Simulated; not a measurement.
Method: r²SCAN, scalar-relativistic; no spin polarisation; PAW, 500 eV, Γ-centred 10×10×8 mesh, 0.05 eV Gaussian smearing; PAW files: the program's generated set soft_2.

A compound XSi2 has these computed properties.

| Property | Result |
| --- | --- |
| Space group | P6/mmm (No. 191) |
| Conventional cell | a = 4.112 Å, b = 4.112 Å, c = 4.181 Å, α = 90.00°, β = 90.00°, γ = 120.00° |
| Volume | 20.41 Å³/atom |
| Band gap | zero (metallic) |
| Density of states at the Fermi level | 0.37 states/(eV·atom) |
| Bader charges | X 1.66; Si -0.83 e |
| f electrons (orthogonalised atomic orbitals) | X 0.65 |
| Formation energy from the elements (0 K, uncorrected) | -0.62 eV/atom |
| Bulk modulus (Birch–Murnaghan) | 116 GPa |

Sites: X on 1a, Si on 2d.

Q: Which element is X?
A. Ac
B. Ra
C. Pa
D. Th

A: D. X is Th, so the compound is ThSi2.

The start was a prototype's sites filled with these elements; the Crystallography Open Database holds the compound in this structure.

Scalar-relativistic only: spin–orbit splittings of the heavy atoms' levels are missing.

Wall times with 3 atoms in the input, where recorded: r2SCAN fixed-volume relaxation (5 runs), 7 to 12 s each; r2SCAN single point, 15 s. They ran on 4 threads of Arm Neoverse V1. The times give a sense of scale, and aren't a controlled comparison. The hosts were shared with other jobs. The program was a development build.
